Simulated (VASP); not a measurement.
Runs of VASP 6.6.1 on MnO. It takes space group P-6m2 (No. 187, hexagonal). Conventional cell: a = 2.969 Å, b = 2.969 Å, c = 2.898 Å, α = 90.00°, β = 90.00°, γ = 120.00°. Mn (site symmetry -6m2) is surrounded by 6 O at 2.24 Å. Around O (site symmetry -6m2) lie 6 Mn at 2.24 Å. Measurements of this composition are mostly on another form, of space group No. 225.

```tsv
spin	U	fixed moment (μB)	gap on the mesh (eV)	pressure (GPa)	moment (μB)
collinear, ferromagnetic start	Mn d U = 2 eV	0	-	-24.3	0.00
off	Mn d U = 2 eV	-	none	-30.8	-
collinear, ferromagnetic start	Mn d U = 6 eV	-	0.44	(a)	5.00
non-collinear, random start	Mn d U = 2 eV	-	none	5.0	5.00
collinear, random start	Mn d U = 2 eV	-	none	5.0	5.00
```

Alike in all rows: task single point; level PBE+U; potentials or basis VASP PAW PBE potentials, release 64 (Mn_pv, O); cell as given; k mesh 7 × 7 × 7; cutoff (eV) 520; smearing gaussian 0.05 eV.

**Question.** Estimate the missing entries.

**Answer.** (a) 7.9.

Caveats: a cell with one magnetic atom can't hold antiferromagnetic order, which such compounds often take (some runs); the moment is held away from its start (some runs); the total moment is fixed, so each spin has its own Fermi level (some runs); the pressure on the cell as given is tens of GPa (some runs); an odd number of electrons without spin polarisation forces a metal (some runs); a magnetic or distorted state may lie lower (some runs); U without spin polarisation on a metal has little footing (some runs).

A k mesh can miss the band edges.

A gap of «none» marks a metal or a gap under the smearing width.

Timing: 5 timed runs behind this (PBE+U single point; inputs of 2 atoms) took 12 s to 7.4 min of wall time each (median 24 s), on one MPI rank of Intel Xeon Platinum 8488C (Sapphire Rapids). Launch command of the longest: `mpirun -np 1 vasp_ncl > vasp.out`. The hosts were shared, so the times are rough.
